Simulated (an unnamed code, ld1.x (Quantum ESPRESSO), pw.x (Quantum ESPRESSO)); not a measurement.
**From atom to crystal: TM potential for V (Z = 23)**

```
Element                 : V (Z = 23)
Generator               : ld1.x (Quantum ESPRESSO) 7.5
Type                    : norm-conserving Troullier–Martins (Kleinman–Bylander form)
Functional              : PBEsol
Relativity              : scalar-relativistic
Frozen core             : [Ar]
Valence charge          : 5
Reference configuration : 3d3.5 4s1.5 4p0
Partial waves           : 4s (bound): rc 2.00 bohr; 3d (bound): rc 1.25 bohr; 4p (bound, empty): rc 2.50 bohr
Local potential         : the p channel
Core correction         : Bessel-smoothed model core inside 1.30 bohr
```

Atomic tests: cutoffs needed: 120 Ry and 140 Ry (the cutoffs (Ry, on a coarse ladder) from which the occupation-weighted sum of valence levels, in a spherical-Bessel basis at the reference potential, stays within 10 and 1 mRy of its value at 400 Ry); ghost test: ghost state, extra bound levels that the all-electron valence spectrum of the same l lacks: s at -220.1 eV; a true bound ghost makes a file unfit for plane-wave use (spherical-Bessel basis up to 400 Ry, 20 bohr box); configuration tests: 1 of 7 tests not solved or not reliable.

Crystal test: fcc V in pw.x 7.5, no spin, 15³ k-points, Fermi–Dirac smearing 0.01 Ry, cutoffs 170/680 Ry. The reference is all-electron LAPW (unnamed code) with the same functional, mesh and smearing; V0 and B0 come from Birch–Murnaghan fits to the pressures at five volumes. Errors are pseudo minus all-electron; Δ is the rms difference of the E(V) curves that follow from these fits, minima aligned, over ±6 % about the mean V0. Mesh and smearing are coarse, so the numbers serve the comparison and aren't converged zero-temperature values; the lattice is a test structure that the element need not adopt.

All-electron: a0 = 3.773 Å (V0 = 13.42 Å³/atom), B0 = 187.5 GPa.

Q: How far does the potential miss the all-electron equation of state?

A: mean pressure error (GPa): +38.87. The pressure does not cross zero within the volumes sampled, so no fit is given. This is a poor potential for the solid. Note: ghost state, extra bound levels that the all-electron valence spectrum of the same l lacks: s at -220.1 eV. A true bound ghost makes a file unfit for plane-wave use. Atomic configuration tests: 1 of 7 tests not solved or not reliable.

```tsv
V (Å³/atom)	P all-electron (GPa)	P pseudo (GPa)
12.769	10.32	49.37
13.105	4.72	43.81
13.441	-0.24	38.74
13.777	-4.64	34.13
14.113	-8.53	29.93
```

Q: At the middle volume, how do free energy and pressure move when the wave cutoff is lowered (ecutrho kept at four times it)?

A:

```
cutoff (Ry)  shift of F (meV/atom)  shift of P (GPa)
         76                +3528.0           -105.50
        102                 +489.0             -9.59
        136                  +48.5             +0.74
```

Input at the middle volume:

```
&control
  calculation='scf', prefix='x', pseudo_dir='./', outdir='./tmp', tstress=.true., disk_io='low'
/
&system
  ibrav=0, nat=1, ntyp=1, ecutwfc=170, ecutrho=680, nbnd=9,
  occupations='smearing', smearing='fd', degauss=0.01
/
&electrons
  conv_thr=1e-09, mixing_beta=0.4, electron_maxstep=70
/
ATOMIC_SPECIES
V 1.0 V.UPF
CELL_PARAMETERS angstrom
  0.00000000 1.88712439 1.88712439
  1.88712439 0.00000000 1.88712439
  1.88712439 1.88712439 0.00000000
ATOMIC_POSITIONS crystal
V 0.0000 0.0000 0.0000
K_POINTS automatic
15 15 15 0 0 0
```

```bash
pw.x < V.scf.in > V.scf.out
```

Lines of the output:

```
Message from routine setup:
     using ibrav=0 with symmetry is DISCOURAGED, use correct ibrav instead
     lattice parameter (alat)  =       5.0433  a.u.
     unit-cell volume          =      90.7044 (a.u.)^3
     number of electrons       =         5.00
     number of Kohn-Sham states=            9
     kinetic-energy cutoff     =     170.0000  Ry
     charge density cutoff     =     680.0000  Ry
     scf convergence threshold =      1.0E-09
     Exchange-correlation= PBESOL
     number of k points=   120  Fermi-Dirac smearing, width (Ry)=  0.0100
     iteration #  1     ecut=   170.00 Ry     beta= 0.40
     total energy              =     -60.95924024 Ry
     estimated scf accuracy    <       0.05330279 Ry
     iteration #  2     ecut=   170.00 Ry     beta= 0.40
     total energy              =     -60.96308777 Ry
     estimated scf accuracy    <       0.01849360 Ry
     iteration #  3     ecut=   170.00 Ry     beta= 0.40
     total energy              =     -60.96347811 Ry
     estimated scf accuracy    <       0.00014289 Ry
     iteration #  4     ecut=   170.00 Ry     beta= 0.40
     total energy              =     -60.96350691 Ry
     estimated scf accuracy    <       0.00000265 Ry
     iteration #  5     ecut=   170.00 Ry     beta= 0.40
     total energy              =     -60.96350671 Ry
     estimated scf accuracy    <       0.00000193 Ry
     iteration #  6     ecut=   170.00 Ry     beta= 0.40
     total energy              =     -60.96350721 Ry
     estimated scf accuracy    <       0.00000004 Ry
     iteration #  7     ecut=   170.00 Ry     beta= 0.40
     total energy              =     -60.96350720 Ry
     estimated scf accuracy    <       0.00000001 Ry
     iteration #  8     ecut=   170.00 Ry     beta= 0.40
     the Fermi energy is    10.7114 ev
!    total energy              =     -60.96350721 Ry
     estimated scf accuracy    <          2.3E-10 Ry
     smearing contrib. (-TS)   =      -0.00540505 Ry
     The total energy is F=E-TS. E is the sum of the following terms:
     one-electron contribution =     -23.39452933 Ry
     hartree contribution      =       1.27562148 Ry
     xc contribution           =     -22.76841661 Ry
     ewald contribution        =     -16.07077770 Ry
     convergence has been achieved in   8 iterations
          total   stress  (Ry/bohr**3)                   (kbar)     P=      387.44
```

The run at the middle volume (120 k-points, 8 iterations) took about 40 s on one core of a shared host (Neoverse-V2, 96 threads, 371 GiB, load 54).
